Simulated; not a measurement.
Theory: DFT PBE, scalar-relativistic, plane waves, PAW. All cells share a 420 eV cutoff and Γ-centred k meshes spaced about 0.3 Å⁻¹ or finer (0.25 for metals, 2π included). No spin polarisation.

Relaxed structures of Ca3Zn3Pd2, with energies over the first row. Coordination counts all near atoms (those within 1.25 times the shortest distance at each site; a plus sign parts nearer from farther groups; a slash parts the counts of unlike sites).

```csv
#,form,sites,V (Å³/atom),coordination,ΔE (meV/atom)
1,R32,Ca 9d; Zn 9e; Pd 6c,24.0,"Ca 10, Zn 2+2, Pd 3+3",0
2,Pmmm,"Ca 2t, 1b; Zn 1d, 1e, 1g; Pd 2q",21.6,"Ca 12/4+8, Zn 8/12/4+8, Pd 2+6",93
3,Pmmm,"Ca 1e, 1d, 1b; Zn 2t, 1g; Pd 2q",21.0,"Ca 14/8+6, Zn 8+4/13, Pd 13",101
```

A further structure, relaxed alike:

```
Ca Zn Pd
1.0
     7.26388    0.00000    0.00000
    -3.63194    6.29070    0.00000
     0.00000    0.00000    4.12044
Ca Zn Pd
3 3 2
Direct
  0.66831 0.83415 0.00000
  0.16584 0.83415 0.00000
  0.16584 0.33169 0.00000
  0.91874 0.45937 0.50000
  0.54063 0.45937 0.50000
  0.54063 0.08126 0.50000
  0.00000 0.00000 0.50000
  0.66667 0.33333 0.00000
```

Q: Where does it fall in the ranking, and at what energy?

A: It is the highest, 150 meV/atom above row 1, with space group P-6m2 (No. 187) and 23.5 Å³/atom. Counting all near atoms, this cell has Ca 6+6, Zn 4+4, Pd 6 and row 1 has Ca 10, Zn 2+2, Pd 3+3. Around Ca lie 2 Pd at 2.93 Å, 4 Zn at 3.16 Å, 4 Ca at 3.61–3.65 Å and 2 Pd at 3.63 Å; around Zn lie 2 Pd at 2.60 Å, 2 Zn at 2.75 Å and 4 Ca at 3.16 Å; Pd on its first site has 6 Ca at 2.93 Å; around Pd on its second site lie 6 Zn at 2.60 Å.

The k mesh leaves some 4 meV/atom of noise in the energy of each metallic cell. Trial moments fell under 0.15 μB along the way in R32, Pmmm and P-6m2; another start might hold them. With atoms moved at random, row 1 came back. Row 2, row 3 and the further cell had no clear such test and can be saddle points.

Wall time of the runs, where recorded: PBE single point (4 runs, 8 atoms), 53 s to 1.8 min each on one thread; PBE cell relaxation (4 runs, 8 atoms), 8.4 to 13 min each on one thread; PBE phonon run, 14 min on 3 threads. They ran on Arm Neoverse N1. Launch command of the longest: `dft run input.yaml --threads 3 --pin off --max-ram 7680MiB --backend cpu --events-out ev --progress --plain --runs-dir out`. The times give a sense of scale, and aren't a controlled comparison. The hosts were shared, and the program was a development build.
